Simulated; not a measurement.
Below is a relaxed structure of SiO₂. The cell was found from a structure generator's guess, not taken from experiment.

These are results of an electronic-structure code, DFT PBE+D3(BJ), scalar-relativistic, plane waves, PAW, not measurements. Cutoff 420 eV, Γ-centred mesh, Gaussian smearing, no spin polarisation.

```
Si O
1.0
     1.44196   -5.77036    0.00000
     1.44196    5.77036    0.00000
     0.00000    0.00000    3.56068
Si O
2 4
Direct
  0.90775 0.09225 0.75000
  0.09225 0.90775 0.25000
  0.94180 0.05820 0.25000
  0.33874 0.66126 0.75000
  0.05820 0.94180 0.75000
  0.66126 0.33874 0.25000
```

Formation energies are uncorrected and refer to the elements' standard structures at the same level (O₂ as a molecule).

(1) What space group does it have?

(2) How far does it lie from the elements in energy?

(3) Is it a metal?

Results:

(1) Cmcm (No. 63). Conventional cell: a = 2.884 Å, b = 11.541 Å, c = 3.561 Å. Around Si lie 5 O at 1.65–1.82 Å; O on its first site is surrounded by 3 Si at 1.74–1.82 Å; O on its second site has 2 Si at 1.65 Å.

(2) −2.589 eV/atom. Whether it is stable depends on the other phases of the system, which aren't compared here.

(3) No, the gap on the 8×8×6 mesh is 5.27 eV.

The last run used an 8×8×6 mesh (in the run's order of axes) for its 6-atom cell and Gaussian smearing of 0.02 eV. Kohn–Sham gaps at this level usually fall short of measured ones. A later test with randomly moved atoms came back to the same energy, though modes that don't fit the test's cell weren't probed.

Wall times with 6 atoms in the input, where recorded: PBE+D3(BJ) single point (2 runs), 3.7 to 15 s each; PBE+D3(BJ) cell relaxation (3 runs), 7.9 to 80 s each. They ran on one thread of Intel Xeon Platinum 8259CL (Skylake/Cascade Lake). Launch command: `dft run input.yaml --threads 1 --pin off --max-ram 2560MiB --backend cpu --events-out ev --progress --plain --runs-dir out`. Each time covers all that its run computed. The hosts were shared, and the program was a development build.
